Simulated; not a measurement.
# Ca2CuBr2O2, settings compared

Input:

```yaml
crystal:
  lattice:
    - [0.01415, 3.777975, 0.035988]
    - [3.962666, 0.01415, -0.028334]
    - [2.051526, 1.815896, -8.55106]
  atoms:
    - { symbol: Cu, position: [0.922853, 0.061372, 0.997206], spin: 0.5 }
    - { symbol: O, position: [0.500037, 0.982964, 0.00062] }
    - { symbol: O, position: [0.015762, 0.466874, 0.006973] }
    - { symbol: Ca, position: [0.367102, 0.438846, 0.158568] }
    - { symbol: Ca, position: [0.566309, 0.578341, 0.819205] }
    - { symbol: Br, position: [0.190777, 0.167337, 0.672141] }
    - { symbol: Br, position: [0.826773, 0.840428, 0.332959] }
kpoints:
  mp_grid: { grid: [5, 5, 2], shift: [0.5, 0.5, 0.0] }
magnetization:
  spin_polarized: true
scf:
  occupations: { method: fermi_dirac }
hamiltonian:
  pseudopotentials: { kind: paw }
  xc: pbe
  hubbard:
    projectors: all-electron-ortho-atomic
    sites:
      - { l: d, u_eff: 6.86, site: 0 }
      - { l: p, u_eff: 0.0, site: 1 }
      - { l: p, u_eff: 0.0, site: 2 }
    v: [{ species: [Cu, O], l: [d, p], v: 0.54, r_cut: 1.947 }]
basis:
  ecutwfc: 420
output:
  forces: true
  stress: true
  eigenvalues: true
```

Launch command:

```bash
dft run input.yaml --threads 1 --pin off --max-ram 2560MiB --backend cpu --events-out ev --progress --plain --runs-dir out
```

Origin of the cell: a strained cell with displaced atoms, so it need not be a known compound.

The smearing width isn't typed, so it takes its default of 0.1 eV.

Output of this run (shortened):

```
Cu: projections on atomic orbitals take those of the free atom [Ne] 3s2 3p6 3d10 4s1, of charge +0.00 (hamiltonian.pseudopotentials.projection_atoms); the dataset's partial waves leave at mos […]
O: projections on atomic orbitals take those of the free atom [He] 2s2 2p4, of charge +0.00 (hamiltonian.pseudopotentials.projection_atoms); the dataset's partial waves leave at most 1.9e-8 o […]
Ca: projections on atomic orbitals take those of the free atom [Ne] 3s2 3p6 4s2, of charge +0.00 (hamiltonian.pseudopotentials.projection_atoms); the dataset's partial waves leave at most 2.9 […]
Br: projections on atomic orbitals take those of the free atom [Ar 3d10] 4s2 4p5, of charge +0.00 (hamiltonian.pseudopotentials.projection_atoms); the dataset's partial waves leave at most 2. […]
Pseudopotentials: kind: paw
Pseudopotential: Cu, paw, valence charge 19, recommended cutoff 420 eV (normal), Cu.paw
Pseudopotential: O, paw, valence charge 6, recommended cutoff 420 eV (normal), O.paw
Pseudopotential: Ca, paw, valence charge 10, recommended cutoff 420 eV (normal), Ca.paw
Pseudopotential: Br, paw, valence charge 7, recommended cutoff 420 eV (normal), Br.paw
Functional definition: PBE
  exchange = pbe_x(kappa = kappa, mu = beta*pi^2/3)
  correlation = pbe_c(beta = beta)
[… 16 lines left out …]
Initial density: superposition of atomic densities (chi_scale 0.1, normalization cell, long waves kept (reshape's long-wave potential 0.16 eV rms))
Starting moments: Σ|m| = 0.5 μB on 1 of 7 sites
Functional: x = pbe(κ = 0.804, μ = 0.219515), c = pbe(β = 0.066725)
SCF iter   1: F=—  HF=-16968.813371 eV  Δρ=4.61e-2  dr2=2.59e1  dr2_m=3.79e-1  M=0.180 μB ∫|m|=0.204 μB
SCF iter   2: F=—  HF=-16966.675260 eV  Δρ=2.93e-2  dr2=8.90e0  dr2_m=1.21e-1  M=0.256 μB ∫|m|=0.265 μB  defer=55
SCF iter   3: F=—  HF=-16965.471505 eV  Δρ=1.79e-2  dr2=4.11e0  dr2_m=8.21e-2  M=0.230 μB ∫|m|=0.240 μB  defer=79
SCF iter   4: F=—  HF=-16964.895993 eV  Δρ=9.58e-3  dr2=1.25e0  dr2_m=3.32e-2  M=0.228 μB ∫|m|=0.234 μB  defer=100
SCF iter   5: F=—  HF=-16964.654374 eV  Δρ=8.72e-3  dr2=4.12e-1  dr2_m=1.69e-2  M=0.231 μB ∫|m|=0.238 μB  defer=99
[… 25 lines left out …]
SCF iter  31: F=—  HF=-16964.828106 eV  Δρ=2.48e-5  dr2=1.70e-6  dr2_m=7.71e-8  M=0.997 μB ∫|m|=1.041 μB  defer=98
SCF iter  32: F=—  HF=-16964.828106 eV  Δρ=4.61e-6  dr2=1.16e-7  dr2_m=7.30e-9  M=0.997 μB ∫|m|=1.041 μB  defer=98
SCF iter  33: F=—  HF=-16964.828106 eV  Δρ=9.16e-6  dr2=1.99e-7  dr2_m=8.52e-9  M=0.997 μB ∫|m|=1.041 μB
SCF iter  34: F=-16964.828105 eV  HF=-16964.828106 eV  Δρ=4.14e-6  dr2=4.72e-8  dr2_m=1.46e-9  M=0.997 μB ∫|m|=1.041 μB
SCF iter  35: F=-16964.828106 eV  HF=-16964.828106 eV  Δρ=1.31e-6  dr2=1.54e-8  dr2_m=3.92e-10  M=0.997 μB ∫|m|=1.041 μB
SCF 1 converged in 35 iterations: F = -16964.828106 eV  dr2 = 1.54e-8
SCF converged after 35 iterations
an eigenvalue changed by more than its tolerance at an iteration that met the thresholds in force, so the SCF went on 1 time: the last check found none over its tolerance
Magnetization: 0.9975 μB (32.9987 up, 32.0013 down)
Absolute magnetization: 1.0331 μB (∫|ρ↑−ρ↓|, with the PAW one-centre terms)
Spin contamination: 0.0019 ħ² per cell (⟨S²⟩ above its minimum at these occupations)
Per-site moments (μB) at R_I (Å): [(0.545171, 0.669356), (0.146973, 0.669356), (0.140659, 0.690213), (0.002431, 0.850879), (-0.000435, 0.981841), (0.002209, 1.166860), (0.004615, 1.189940)]
Free energy (F): -16964.828106 eV
Harris-Foulkes:  -16964.828106 eV  (|F-HF|=1.01e-8)
Internal energy: -16964.826603 eV  (E = F + TS)
E sigma→0 (E₀):  -16964.827354 eV
Entropy (-TS):   -0.001503 eV (-0.215 meV/atom)
Fermi energy:    7.606166 eV
--- Per-component energies (eV) ---
  E_band       = -837.171991
  E_kinetic    = 1485.308612
  E_local      = -12880.746186  (includes V_loc(G=0)·N_el)
  E_nonlocal   = 756.225871
  E_hartree    = 5681.311677
  E_xc         = -1046.546198
  E_vxc        = -861.402265  (∫ρ·V_xc dr)
  E_hubbard    = 1.058500  (on-site DFT+U / exact-exchange correction)
  E_vhub       = -29.992538  (the Hubbard potential's part of the band-sum identity)
  E_paw        = -8186.611735  (= ΣΔE_a)
  E_vpaw       = -669.188230  (= ΣTr[D̂ρ^β])
  E_aug_tail   = 0.005214  (compensation charges beyond the density's cutoff)
  E_ewald      = -2774.832360
[… 7 lines left out …]
  atom   4  Ca     0.052726     1.274606    -2.582509
  atom   5  Ca     0.422847     0.164190     0.544836
  atom   6  Br    -0.129744    -0.380240     0.661753
  atom   7  Br    -0.060680    -0.043512    -0.368948
  max |Σ_I F_I| component: 1.45e-4 eV/Å
--- Stress (GPa, compression-positive) ---
       13.691091       3.569243      -0.033823
        3.569253      20.196795      -2.472762
       -0.033823      -2.472761       9.608385
  P = ⅓ Tr σ = 14.4988 GPa (144.988 kbar)
Occupation matrices written to <dir>
```

The same input was run again with these changes:

1. `hamiltonian.xc` pbe → revpbe; `basis.xc_grid` default → 4
2. `basis.ecutwfc` 420 → "18.4 Ry"
3. `scf.occupations.method` fermi_dirac → tetrahedron_uncorrected; `scf.n_extra_bands` default → 32
4. `kpoints.mp_grid.grid` [5, 5, 2] → [1, 1, 1]; `scf.max_iter` default → 100

```
 run        end  SCF iterations  P (GPa)  max force component (eV/Å)  moment (μB)  ΔE(σ→0) (meV/atom)
base  converged              35    14.50                       7.049         1.00                   0
   1  converged              31    16.84                       7.174         1.00                   –
   2  converged              40    15.41                       7.554         0.98              979.34
   3  converged              30    14.50                       7.049         1.00               -0.07
   4  converged              16    10.21                       6.533         1.00             -462.37
```

Energies are compared only where functional, datasets, charge and starting cell are the same.

Not properties of the system: run 2 (too coarse or loose: `basis.ecutwfc` = "18.4 Ry"), run 4 (one k-point for a small cell).

Caveats of the base run: one start, so the magnetic state may not be the lowest; the given cell is far from equilibrium, with atoms too close or a volume far off.

Run 1: forces of this functional can be a tenth off on datasets made under PBE.
Run 2: the cutoff lies below the datasets' advice.

Time of the base run: 49 s of wall time on 1 CPU thread(s) of a shared host, from the program's own first density.
